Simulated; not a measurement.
CdBr2 in the CdCl2-type structure (r2SCAN+rVV10 geometry), in the program:

```
Cd Br
1.0
     1.99076    1.14937    6.28369
    -1.99076    1.14937    6.28369
     0.00000   -2.29873    6.28369
Cd Br
1 2
Cartesian
  0.0000 0.0000 0.0000
  0.0000 0.0000 4.7179
  0.0000 0.0000 14.1332
```

G0W0@r2SCAN with 324 empty bands, a screening cutoff of 140 eV and a 4×4×4 mesh (PAW, contour deformation) gives 4.793 eV over the mesh points, from an r2SCAN gap of 3.481 eV; it sums over 341 bands with 337 plane waves in the screening and a wave cutoff of 500 eV. G0W0 here is at a finite number of bands, screening cutoff and k mesh, not at the basis limit. No spin polarisation and no zero-point or thermal motion.

Task: Estimate the gap with starting point PBE.

Result: 4.417 eV (-0.376 eV), from a Kohn-Sham gap of 2.845 eV.

Task: Estimate the gap with starting point HSE06.

Result: 5.055 eV (+0.262 eV), from a Kohn-Sham gap of 4.066 eV.

Task: Estimate the gap with frequency model Godby-Needs pole.

Result: 4.811 eV (+0.018 eV), from a Kohn-Sham gap of 3.481 eV.

Task: Estimate the gap with empty bands 140, screening cutoff 80 eV.

Result: 4.694 eV (-0.099 eV), from a Kohn-Sham gap of 3.481 eV.

Spin-orbit coupling is left out.

With a shallow d shell on the cation, G0W0 converges slowly in bands and cutoff, so these values are in doubt.

Time and hardware: 5 timed runs behind this (inputs of 3 atoms) took 4.4 to 14 min of wall time each (median 9.3 min), on 2 threads of Intel Xeon at 2.5 GHz (Skylake/Cascade Lake). Launch command: `dft run input.yaml --threads 2 --pin off --max-ram 3686MiB --backend cpu --events-out ev --progress --plain --runs-dir out`. The hosts were shared, so the times are rough. The program was a development build.
